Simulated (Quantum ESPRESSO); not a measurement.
A calculation with Quantum ESPRESSO 7.5 of BiCCl (native input, structure typed inline):

pw.in

```
&CONTROL
  calculation = 'scf'
  prefix = 'pwscf'
  outdir = './tmp'
  pseudo_dir = './pseudo'
  tprnfor = .true.
  tstress = .true.
  disk_io = 'nowf'
/
&SYSTEM
  ibrav = 0
  nat = 6
  ntyp = 3
  ecutwfc = 55
  ecutrho = 440
  nbnd = 36
  occupations = 'smearing'
  smearing = 'fd'
  degauss = 0.00367493
/
&ELECTRONS
  conv_thr = 1.2d-09
  electron_maxstep = 120
  mixing_beta = 0.5
/
ATOMIC_SPECIES
Bi   208.9804 Bi_pbe_v1.uspp.F.UPF
C     12.0110 C.pbe-n-kjpaw_psl.1.0.0.UPF
Cl    35.4500 cl_pbe_v1.4.uspp.F.UPF
CELL_PARAMETERS angstrom
   5.5249619100    0.0000000000    0.0000000000
   0.0000000000    4.7510185800    0.0000000000
   0.0000000000    0.0000000000    6.4173418900
ATOMIC_POSITIONS crystal
Bi     0.7500000000    0.0000000000    0.2858441200
Bi     0.2500000000    0.0000000000    0.7141558800
C      0.0000000000    0.0000000000    0.0000000000
C      0.5000000000    0.0000000000    0.0000000000
Cl     0.2500000000    0.5000000000    0.2859711600
Cl     0.7500000000    0.5000000000    0.7140288400
K_POINTS automatic
5 6 4 0 0 0
```

Potentials or basis: SSSP 1.3 efficiency PBE.

The run is started by

```bash
$ OMP_NUM_THREADS=1 pw.x -in pw.in > pw.out
```

The cell was built by a generator and needn't be a form met in nature.

Write the same calculation in another form: ASE script, structure from a CIF.

As run:

run.py

```python
import numpy as np
from ase.calculators.espresso import Espresso, EspressoProfile
import spglib
from ase import Atoms
from ase.io import read

atoms = read('BiCCl.cif')
cell, pos, num = spglib.standardize_cell((atoms.cell[:], atoms.get_scaled_positions(), atoms.numbers), to_primitive=True, symprec=1e-4)
atoms = Atoms(numbers=num, cell=cell, scaled_positions=pos, pbc=True)

input_data = {
    'control': {'calculation': 'scf', 'prefix': 'pwscf', 'outdir': './tmp', 'tprnfor': True, 'tstress': True, 'disk_io': 'nowf'},
    'system': {'ecutwfc': 55.0, 'ecutrho': 440.0, 'nbnd': 36, 'occupations': 'smearing', 'smearing': 'fd', 'degauss': 0.00367493},
    'electrons': {'conv_thr': 1.2e-09, 'electron_maxstep': 120, 'mixing_beta': 0.5},
}
pseudopotentials = {'Cl': 'cl_pbe_v1.4.uspp.F.UPF', 'Bi': 'Bi_pbe_v1.uspp.F.UPF', 'C': 'C.pbe-n-kjpaw_psl.1.0.0.UPF'}
profile = EspressoProfile(command='pw.x', pseudo_dir='pseudo')
dft = Espresso(profile=profile, input_data=input_data, pseudopotentials=pseudopotentials, kpts=(5, 6, 4), koffset=(0, 0, 0))
atoms.calc = dft

print(f'energy {atoms.get_potential_energy():.8f} eV')
print('forces (eV/A)')
print(np.round(atoms.get_forces(), 6))
print('stress (eV/A^3, Voigt)')
print(np.round(atoms.get_stress(), 8))
print(f'Fermi level {dft.get_fermi_level():.4f} eV')
```

File BiCCl.cif:

```cif
data_BiCCl
_cell_length_a 5.52496191
_cell_length_b 4.75101858
_cell_length_c 6.41734189
_cell_angle_alpha 90.00000000
_cell_angle_beta 90.00000000
_cell_angle_gamma 90.00000000
_space_group_name_H-M_alt 'Pmma'
_space_group_name_Hall '-P 2a 2a'
_space_group_IT_number 51
loop_
_space_group_symop_operation_xyz
'x,y,z'
'-x,-y,-z'
'-x+1/2,-y,z'
'x+1/2,y,-z'
'x+1/2,-y,-z'
'-x+1/2,y,z'
'-x,y,-z'
'x,-y,z'
loop_
_atom_site_label
_atom_site_type_symbol
_atom_site_symmetry_multiplicity
_atom_site_Wyckoff_symbol
_atom_site_fract_x
_atom_site_fract_y
_atom_site_fract_z
_atom_site_occupancy
Bi1 Bi 2 e 0.7500000000 0.0000000000 0.2858441200 1
C1 C 2 a 0.0000000000 0.0000000000 0.0000000000 1
Cl1 Cl 2 f 0.2500000000 0.5000000000 0.2859711600 1
```

Potentials or basis: SSSP 1.3 efficiency PBE.

Run with:

```sh
$ OMP_NUM_THREADS=1 python run.py
```

Both were run:

|  | native input, structure typed inline | ASE script, structure from a CIF |
| --- | --- | --- |
| Pressure | -5.3 GPa | -5.3 GPa |
| Largest force | 1.538 eV/Å | 1.538 eV/Å |
| Band gap on the k mesh | none (metal or under the smearing width) | none (metal or under the smearing width) |

Keys that steer only the numerical path or the files written may differ.

Caveat: spin-orbit coupling is left out, which moves the levels of the heavy elements; forces of over 1 eV/Å show positions far from the minimum, so gaps and moduli don't describe the material at rest.

Cost: two timed runs behind this (PBE single point; inputs of 6 atoms) needed 3.1 min of wall time each, on one thread of Intel Xeon Platinum 8488C (Sapphire Rapids). The hosts were shared with other jobs, which can slow a run.
